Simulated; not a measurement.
# TiAs (Pm-3m): notebook

One crystal, TiAs, is run at these levels: B3LYP, HSE06; tasks: single point, relaxation of cell and atoms.

Everything below comes from runs of the program. Logs are shortened: lines on timing, memory, paths and dates and some standing lists are left out, and cuts for length are marked.

## Step 1: Starting point

It takes space group Pm-3m (No. 221, cubic). Conventional cell: a = 3.195 Å, b = 3.195 Å, c = 3.195 Å, α = 90.00°, β = 90.00°, γ = 90.00°. Ti (site symmetry m-3m) has 8 As at 2.77 Å as nearest neighbours. As (site symmetry m-3m) has 8 Ti at 2.77 Å as nearest neighbours.

The cell was built by a generator and needn't be a form met in nature.

## Step 2: Single point, B3LYP

The input, input:

```
crystal:
  lattice:
    - [3.19461, 0.0, 0.0]
    - [0.0, 3.19461, 0.0]
    - [0.0, 0.0, 3.19461]
  atoms:
    - { symbol: Ti, position: [0.5, 0.5, 0.5] }
    - { symbol: As, position: [0.0, 0.0, 0.0] }
hamiltonian:
  xc: b3lyp
  pseudopotentials: { kind: paw }
kpoints:
  mp_grid: { grid: [4, 4, 4] }
scf:
  occupations: { method: fermi_dirac, width: 0.05 }
output:
  forces: true
  stress: true
  eigenvalues: true
```

Potentials or basis: built-in PAW.

Output:

```text
Warning: output.stress: scf.convergence.dr2_threshold = 1e-7 eV (the SCF's general default) is looser than the 2e-10 eV advised for a printed stress (1e-10 eV for each atom of the cell: 2). What an SCF threshold leaves in a stress goes as its square root, and in the free energy as the threshold itself, and one threshold admits the most on a small cell: of the crystals measured, under no hybrid functional and no lock of the moments, on runs that ended without the residual-converged pass, on stresses that held no estimate of that error, the worst erred by over 100 MPa in a component at 1e-7 eV an atom and by under 5 at 1e-10. Set scf.convergence.dr2_threshold to 2e-10 eV or tighter. The threshold is an SCF's pass mark: one that does not reach it within its budget of iterations ends unconverged, or closes short of it on a stop that the run arms, and scf.convergence.dr2_threshold's page says what that costs each kind of run
Warning: output.stress: scf.exx.energy_threshold = 1e-6 eV is looser than the 2e-8 eV advised for a stress under a hybrid functional (1e-8 eV for each atom of the cell: 2). Every SCF of the exchange loop can meet its threshold on dr2 while the loop round them stops early: no threshold on dr2 bounds what that leaves in the stress. Set scf.exx.energy_threshold to 2e-8 eV or tighter. The threshold is the loop's pass mark: a loop that does not reach it within its budget of cycles ends unconverged, and scf.exx.energy_threshold's page has the law
GPUs: using 1 of 1 available (devices: 1).
Engine: dft, x86_64-unknown-linux-gnu
Pseudopotentials: kind: paw
Pseudopotential: Ti, paw, valence charge 12, recommended cutoff 420 eV (normal), Ti.paw
Pseudopotential: As, paw, valence charge 15, recommended cutoff 420 eV (normal), As.paw
Functional definition: B3LYP
  parameter a0 = 0.2
  parameter ax = 0.72
  parameter ac = 0.81
  exchange = (1 - a0 - ax)*slater_x + ax*b88_x + a0*exact_x
  correlation = (1 - ac)*vwn_rpa_c + ac*lyp_c
device memory: the entry about to start is reckoned to put 0.4 GiB on a device that reports 56.9 GiB free (of which the cap on the GPU budget leaves the run 18.0 GiB)
GPU FFT provider: cuFFT
GPU libraries: cuBLAS 13.8.2, cuFFT 12.4.0, cuSOLVER 12.3.4
Crystal: 2 atoms, lattice volume = 32.603 Å³
Basis set: ecut = 420 eV, 619 PW (Γ), exchange–correlation on 48×48×48 points (8 copies of the dense FFT grid, shifted against one another)
Bands: 18, of which v1, the nominal top of the filled ones, is band 14 counted from 1 (13 counted from 0)
Symmetry: 48 space group operations
Space group: Pm-3m (ITA 221), of the structure as read, at distance tolerance 3.2e-5 Å
k-points: 10 of 64
Non-local potential: Ti, projectors of the file, l = 0: 3, l = 1: 2, l = 2: 3, l = 3: 1
Non-local potential: As, projectors of the file, l = 0: 2, l = 1: 2, l = 2: 3, l = 3: 1
PAW form: soft (Blöchl's): semilocal exchange-correlation on the pseudo side does not see the compensation charge
PAW frozen core: Ti, regenerated for the run's functional, and the local potential with it (the file was generated under x = pbe(κ = 0.804, μ = 0.2195149727645171), c = pbe(β = 0.06672455060314922))
PAW frozen core: As, regenerated for the run's functional, and the local potential with it (the file was generated under x = pbe(κ = 0.804, μ = 0.2195149727645171), c = pbe(β = 0.06672455060314922))
PAW one-centre angular grid: Ti, 590 points (default); XC on 64 Gauss nodes
PAW one-centre angular grid: As, 590 points (default); XC on 64 Gauss nodes
Initial density: superposition of atomic densities (neutral atoms: chi_scale 0, normalization atom), corrected by the library's trained network
Initial wavefunctions: pseudopotential atomic-orbital guess
GPU buffer pool allocated for 13824 grid points (all kernels)
GPU transforms: local potential and band sums: pruned to the plane-wave sphere, on 24×24×24
Functional: x = 0.1 slater + 0.9 b88, c = 0.19 vwn_rpa + 0.81 lyp, warm-up for x = 0.08 slater + 0.72 b88 + 0.2 exact, c = 0.19 vwn_rpa + 0.81 lyp
SCF iter   1: F=—  HF=-7370.049193 eV  |F-HF|=—  |Δ(HF+E_count)|=         —  Δρ=1.51e-2  dr2=7.26e-2  ethr=1.77e-3  ⟨swp⟩=5.0  Hψ=674  notcnv=0
preconditioner: auto → none  [insulator: Δε(μ)=0.279 eV  Ē_g=6.654 eV  σ=0.050 eV  W_gap=0.88  n_scr=6 (ndim 8)  ℏωp=19.5 eV  f_vac=0.000  D(μ)=0.61/eV (n_scr^D=0)]
SCF iter   2: F=—  HF=-7370.028738 eV  |F-HF|=—  |Δ(HF+E_count)|=   2.05e-2  Δρ=5.48e-3  dr2=7.63e-3  ethr=2.69e-4  ⟨swp⟩=3.5  Hψ=454  notcnv=0
iter 3 solved again at ethr=1.24e-6 eV; its pass at ethr=2.83e-5 eV (dr2=3.35e-4 eV) is discarded
SCF iter   3: F=—  HF=-7370.028376 eV  |F-HF|=—  |Δ(HF+E_count)|=   3.62e-4  Δρ=1.29e-3  dr2=3.28e-4  ethr=1.24e-6  ⟨swp⟩=3.2  Hψ=739  notcnv=0  defer=1
SCF iter   4: F=—  HF=-7370.028453 eV  |F-HF|=—  |Δ(HF+E_count)|=   7.74e-5  Δρ=3.90e-4  dr2=2.44e-5  ethr=1.22e-6  ⟨swp⟩=3.2  Hψ=419  notcnv=0  defer=1
SCF iter   5: F=—  HF=-7370.028467 eV  |F-HF|=—  |Δ(HF+E_count)|=   1.34e-5  Δρ=6.86e-5  dr2=8.26e-7  ethr=9.04e-8  ⟨swp⟩=3.2  Hψ=395  notcnv=0
SCF iter   6: F=—  HF=-7370.028467 eV  |F-HF|=—  |Δ(HF+E_count)|=   6.22e-7  Δρ=6.28e-6  dr2=7.99e-9  ethr=3.06e-9  ⟨swp⟩=3.6  Hψ=421  notcnv=0
SCF iter   7: F=-7370.028467 eV  HF=-7370.028467 eV  |F-HF|=1.81e-10  |Δ(HF+E_count)|=   1.31e-8  Δρ=9.77e-7  dr2=7.85e-11  ethr=2.96e-11  ⟨swp⟩=4.0  Hψ=400  notcnv=0
SCF 1 converged in 7 iterations: F = -7370.028467 eV  dr2 = 7.85e-11
device memory: the entry about to start is reckoned to put 1.0 GiB on a device that reports 62.6 GiB free (of which the cap on the GPU budget leaves the run 18.0 GiB)
GPU FFT provider: cuFFT
GPU libraries: cuBLAS 13.8.2, cuFFT 12.4.0, cuSOLVER 12.3.4
Initial density: handed on by an earlier stage of this run
Initial wavefunctions: those handed on with the density
GPU buffer pool allocated for 13824 grid points (all kernels)
GPU transforms: local potential and band sums: pruned to the plane-wave sphere, on 24×24×24
Functional: x = 0.08 slater + 0.72 b88 + 0.2 exact, c = 0.19 vwn_rpa + 0.81 lyp
Exchange kernel: α = 0.2000, full range, Wigner–Seitz truncation, v(0) = 5596.2686 eV·Å³, q-mesh 4×4×4, nearest image of the exchange supercell L = 12.78 Å, pair-density grid 15×15×15, without the augmentation charges, whose exchange is taken in its separable form by FFT convolution over the k-point mesh (sized by the pseudopotential files, 24×24×24 at the most), smooth part of the exact exchange by density-matrix convolution in up to 1.13 GiB of GPU memory as planned if the GPU has room (build and FFT work areas not counted)
Frozen-core exchange: fock
iter 1 solved again at ethr=7.52e-4 eV; its pass at ethr=1.00e-1 eV (dr2=2.03e-1 eV) is discarded
SCF iter   1: F=—  HF=-7371.366751 eV  |F-HF|=—  |Δ(HF+E_count)|=         —  Δρ=2.35e-2  dr2=2.68e-1  ethr=7.52e-4  ⟨swp⟩=4.1  Hψ=811  notcnv=0
eigensolver tolerance schedule calibrated: the retry pair's looser diagonalisation under-reported the residual by θ = 0.22 (0.10/decade); ethr = c·dr2/N_el runs at the constant in force after the calibration composes with the one it found (an armed cap, an earlier calibration), c = 9.3e-2
preconditioner: auto → none  [insulator: Δε(μ)=0.705 eV  Ē_g=8.500 eV  σ=0.050 eV  W_gap=1.00  n_scr=6 (ndim 8)  ℏωp=19.5 eV  f_vac=0.000  D(μ)=0.01/eV (n_scr^D=0)]
SCF iter   2: F=—  HF=-7371.355356 eV  |F-HF|=—  |Δ(HF+E_count)|=   1.14e-2  Δρ=2.28e-2  dr2=2.48e-1  ethr=7.52e-4  ⟨swp⟩=4.5  Hψ=546  notcnv=0
SCF iter   3: F=—  HF=-7371.296921 eV  |F-HF|=—  |Δ(HF+E_count)|=   5.84e-2  Δρ=2.41e-3  dr2=1.77e-3  ethr=7.52e-4  ⟨swp⟩=4.0  Hψ=456  notcnv=0
SCF iter   4: F=—  HF=-7371.296693 eV  |F-HF|=—  |Δ(HF+E_count)|=   2.29e-4  Δρ=7.07e-4  dr2=7.84e-4  ethr=3.62e-6  ⟨swp⟩=4.2  Hψ=551  notcnv=0
SCF iter   5: F=—  HF=-7371.296550 eV  |F-HF|=—  |Δ(HF+E_count)|=   1.42e-4  Δρ=3.89e-4  dr2=6.68e-4  ethr=7.33e-7  ⟨swp⟩=3.0  Hψ=367  notcnv=0
SCF iter   6: F=—  HF=-7371.305298 eV  |F-HF|=—  |Δ(HF+E_count)|=   8.75e-3  Δρ=1.88e-3  dr2=1.82e-3  ethr=1.97e-7  ⟨swp⟩=5.0  Hψ=668  notcnv=0
SCF iter   7: F=—  HF=-7371.304871 eV  |F-HF|=—  |Δ(HF+E_count)|=   4.28e-4  Δρ=2.93e-4  dr2=7.01e-5  ethr=1.97e-7  ⟨swp⟩=4.7  Hψ=468  notcnv=0
SCF iter   8: F=—  HF=-7371.304861 eV  |F-HF|=—  |Δ(HF+E_count)|=   1.01e-5  Δρ=2.49e-5  dr2=2.79e-5  ethr=1.28e-7  ⟨swp⟩=3.6  Hψ=364  notcnv=0
SCF iter   9: F=—  HF=-7371.305029 eV  |F-HF|=—  |Δ(HF+E_count)|=   1.68e-4  Δρ=2.78e-4  dr2=4.03e-5  ethr=1.09e-9  ⟨swp⟩=5.1  Hψ=705  notcnv=0
SCF iter  10: F=-7371.305019 eV  HF=-7371.305019 eV  |F-HF|=7.39e-8  |Δ(HF+E_count)|=   9.60e-6  Δρ=1.14e-5  dr2=6.64e-7  ethr=1.09e-9  ⟨swp⟩=4.8  Hψ=614  notcnv=0
SCF 2 stopped early in 10 iterations: F = -7371.305019 eV  dr2 = 6.64e-7
hybrid outer 1: dexx = +9.455e-3 eV, tail = 3.15e-5 eV
GPU FFT provider: cuFFT
GPU libraries: cuBLAS 13.8.2, cuFFT 12.4.0, cuSOLVER 12.3.4
GPU buffer pool allocated for 13824 grid points (all kernels)
GPU transforms: local potential and band sums: pruned to the plane-wave sphere, on 24×24×24
Exchange kernel: α = 0.2000, full range, Wigner–Seitz truncation, v(0) = 5596.2686 eV·Å³, q-mesh 4×4×4, nearest image of the exchange supercell L = 12.78 Å, pair-density grid 15×15×15, without the augmentation charges, whose exchange is taken in its separable form by FFT convolution over the k-point mesh (sized by the pseudopotential files, 24×24×24 at the most), smooth part of the exact exchange by density-matrix convolution in up to 1.13 GiB of GPU memory as planned if the GPU has room (build and FFT work areas not counted)
Frozen-core exchange: fock
SCF iter   1: F=—  HF=-7371.304846 eV  |F-HF|=—  |Δ(HF+E_count)|=         —  Δρ=4.47e-5  dr2=1.89e-6  ethr=5.84e-7  ⟨swp⟩=2.9  Hψ=382  notcnv=0
preconditioner: auto → none  [insulator: Δε(μ)=0.862 eV  Ē_g=8.198 eV  σ=0.050 eV  W_gap=1.00  n_scr=6 (ndim 8)  ℏωp=19.5 eV  f_vac=0.000  D(μ)=0.00/eV (n_scr^D=0)]
SCF iter   2: F=—  HF=-7371.304846 eV  |F-HF|=—  |Δ(HF+E_count)|=   3.53e-7  Δρ=1.33e-5  dr2=1.68e-6  ethr=8.45e-10  ⟨swp⟩=4.2  Hψ=591  notcnv=0
SCF iter   3: F=—  HF=-7371.304846 eV  |F-HF|=—  |Δ(HF+E_count)|=   1.03e-8  Δρ=2.80e-6  dr2=1.66e-6  ethr=6.41e-11  ⟨swp⟩=4.0  Hψ=526  notcnv=0
SCF iter   4: F=—  HF=-7371.304881 eV  |F-HF|=—  |Δ(HF+E_count)|=   3.50e-5  Δρ=1.79e-5  dr2=1.01e-7  ethr=4.85e-12  ⟨swp⟩=5.1  Hψ=713  notcnv=0
SCF iter   5: F=—  HF=-7371.304881 eV  |F-HF|=—  |Δ(HF+E_count)|=   1.63e-8  Δρ=4.60e-6  dr2=2.71e-8  ethr=4.85e-12  ⟨swp⟩=4.8  Hψ=446  notcnv=0
SCF iter   6: F=—  HF=-7371.304881 eV  |F-HF|=—  |Δ(HF+E_count)|=   1.00e-9  Δρ=1.04e-6  dr2=2.14e-8  ethr=4.85e-12  ⟨swp⟩=3.9  Hψ=386  notcnv=0
SCF iter   7: F=-7371.304881 eV  HF=-7371.304881 eV  |F-HF|=1.57e-9  |Δ(HF+E_count)|=   1.52e-7  Δρ=3.17e-6  dr2=2.91e-9  ethr=1.27e-12  ⟨swp⟩=5.0  Hψ=522  notcnv=0
SCF 3 converged in 7 iterations: F = -7371.304881 eV  dr2 = 2.91e-9
  Residual-converged pass: ⟨swp⟩=2.1  Hψ=234  notcnv=0  max |occ|·‖R‖ = 2.3e-6 eV (tolerance 2.4e-6 eV)  dr2=2.92e-9  dr2_onsite=4.24e-10  max |Δocc| = 1.6e-16
hybrid outer 2: dexx = +3.958e-7 eV, tail = 1.43e-8 eV, Δε = 1.78e-3 eV (about 5.41e-5 eV left of the loop's levels)
hybrid SCF converged: 2 outer / 17 inner (+7 warm-up), last move |dexx| = 3.96e-7 eV, tail = 1.43e-8 eV
Stability not checked: this state was not tested for a lower state beside it, because the functional holds exact exchange (a hybrid, or Hartree-Fock), whose exchange loop this test does not read (fock_operator; see scf.lower_state_search)
Free energy (F): -7371.304881 eV
Frozen-core exchange: fock
Harris-Foulkes:  -7371.304881 eV  (|F-HF|=1.57e-9)
Internal energy: -7371.304832 eV  (E = F + TS)
E sigma→0 (E₀):  -7371.304857 eV
Entropy (-TS):   -0.000049 eV (-0.024 meV/atom)
Fermi energy:    14.898932 eV
--- Per-component energies (eV) ---
  E_band       = -368.319495
  E_kinetic    = 378.917197
  E_local      = -2122.111887  (includes V_loc(G=0)·N_el)
  E_nonlocal   = -664.646347
  E_hartree    = 1122.260006
  E_xc         = -145.286395
  E_vxc        = -164.729697  (∫ρ·V_xc dr)
  E_exx        = -89.378898  (= α·E_x^exact, valence–valence)
  E_paw        = -2840.402566  (= ΣΔE_a)
  E_vpaw       = 138.487989  (= ΣTr[D̂ρ^β])
  E_aug_tail   = 0.000119  (compensation charges beyond the density's cutoff)
  E_ewald      = -3010.230738
  E_core_change = -0.425324  (= ΣΔE_core)
  E_smearing   = -0.000049  (= −TS)
  E_closure    = 0.000000  (closes the sum)
  Σ components = -7371.304881   (vs F -7371.304881, Δ=0.00e0)
--- Forces (eV/Å), atoms counted from 1 ---
  atom   1  Ti     0.00000000     0.00000000    -0.00000000
  atom   2  As     0.00000000     0.00000000    -0.00000000
  max |Σ_I F_I| component: 2.42e-27 eV/Å
--- Stress (GPa, compression-positive) ---
        2.326996       0.000000       0.000000
       -0.000000       2.326996       0.000000
        0.000000       0.000000       2.326996
  P = ⅓ Tr σ = 2.3270 GPa (23.270 kbar)
--- Band table (eV; the first three rows and the last of 10) ---
  k-point 0: bands = ["-46.2578", "-23.5483", "-23.5483", "-23.5352", "-23.5352", "-23.5352", "-21.2472", "-21.2472", "-21.2472", "0.0148", "13.1677", "13.1677", "15.8303", "15.8303", "15.8303", "17.3145", "17.3145", "17.3145"]
  k-point 1: bands = ["-46.2508", "-23.5478", "-23.5405", "-23.5405", "-23.5395", "-23.5348", "-21.3410", "-21.2319", "-21.2319", "0.8520", "10.0965", "13.5003", "14.0853", "14.0853", "16.5892", "17.4684", "19.3073", "19.3073"]
  k-point 2: bands = ["-46.2427", "-23.5473", "-23.5461", "-23.5461", "-23.5345", "-23.5309", "-21.4289", "-21.2179", "-21.2179", "2.1379", "7.2432", "13.3447", "13.3447", "13.9172", "17.6218", "18.2614", "21.3471", "21.3471"]
  k-point 9: bands = ["-46.2117", "-23.5583", "-23.5583", "-23.5583", "-23.5193", "-23.5193", "-21.3568", "-21.3568", "-21.3568", "5.3603", "9.3057", "9.3057", "9.3057", "18.3792", "18.3792", "18.8736", "18.8736", "18.8736"]
```

Wall time 19 s (1 × NVIDIA H100 80GB HBM3 with 2 threads of AMD EPYC 7R13 (Zen 3), shared host); peak memory 1.7 GiB.

What came out:

* Free energy: -7371.3049 eV
* Pressure: 2.3 GPa
* Band gap on the k mesh: none (metal or under the smearing width)

Caveat: the k mesh is coarse (spacing up to 0.49 Å⁻¹), so the values aren't converged, least of all with exact exchange; the PAW data sets come from PBE, with cores solved anew for the run's functional, which leaves a small shift of forces and pressure; the thresholds are loose for stress.

## Step 3: Relaxation of cell and atoms, B3LYP

input, as its differences from that of step 2:

```diff
@@ -19 +19,5 @@
   eigenvalues: true
+relax:
+  f_tol: 0.01
+  max_steps: 40
+  cell: { stress_tol: 0.05 }
```

Potentials or basis: built-in PAW.

Wall time 49 s (1 × NVIDIA H100 80GB HBM3 with 2 threads of AMD EPYC 7R13 (Zen 3), shared host); peak memory 1.7 GiB.

Results (log left out):

* Free energy: -7371.3092 eV
* Relaxed volume: 16.60 Å³/atom
* Relaxed cell: a = 3.214 Å, b = 3.214 Å, c = 3.214 Å, α = 90.00°, β = 90.00°, γ = 90.00°
* Space group after relaxing (to 0.05 Å): Pm-3m (No. 221)
* Energy gained by relaxing: 2.2 meV/atom
* Ionic steps: 5
* Pressure after relaxing: 0.0 GPa
* Band gap on the k mesh: none (metal or under the smearing width)

Step by step:
| step | energy change (eV) | largest force (eV/Å) | volume (Å³) |
| --- | --- | --- | --- |
| 1 | 0.0000 | 0.0000 | 32.60 |
| 2 | -0.0014 | 0.0000 | 33.68 |
| 3 | -0.0041 | 0.0000 | 33.22 |
| 4 | -0.0041 | 0.0000 | 33.20 |
| 5 | -0.0044 | 0.0000 | 33.20 |

Final structure:
```cif
data_structure
_symmetry_space_group_name_H-M 'P 1'
_symmetry_Int_Tables_number 1
_cell_length_a 3.2141
_cell_length_b 3.2141
_cell_length_c 3.2141
_cell_angle_alpha 90.000
_cell_angle_beta 90.000
_cell_angle_gamma 90.000
_cell_volume 33.20
loop_
_atom_site_label
_atom_site_type_symbol
_atom_site_fract_x
_atom_site_fract_y
_atom_site_fract_z
_atom_site_occupancy
Ti1 Ti 0.50000 0.50000 0.50000 1
As1 As 0.00000 0.00000 0.00000 1
```

Levels at points of the mesh, in eV from the Fermi level:
```tsv
k point	band 11	band 12	band 13	band 14	band 15	band 16
(0.00, 0.00, 0.00)	-1.69	-1.69	0.89	0.89	0.89	2.37
(0.00, 0.00, -0.50)	-7.56	-1.53	-1.53	-0.96	2.67	3.28
(0.00, -0.50, -0.50)	-5.03	-5.03	-1.57	1.32	1.32	2.76
(-0.50, -0.50, -0.50)	-5.50	-5.50	-5.50	3.40	3.40	3.93
```

Caveat: the k mesh is coarse (spacing up to 0.49 Å⁻¹), so the values aren't converged, least of all with exact exchange; the plane-wave basis is chosen anew once the cell has moved, so the energies of steps on either side of that aren't comparable; the PAW data sets come from PBE, with cores solved anew for the run's functional, which leaves a small shift of forces and pressure.

(Continued in part 2 of 2.)
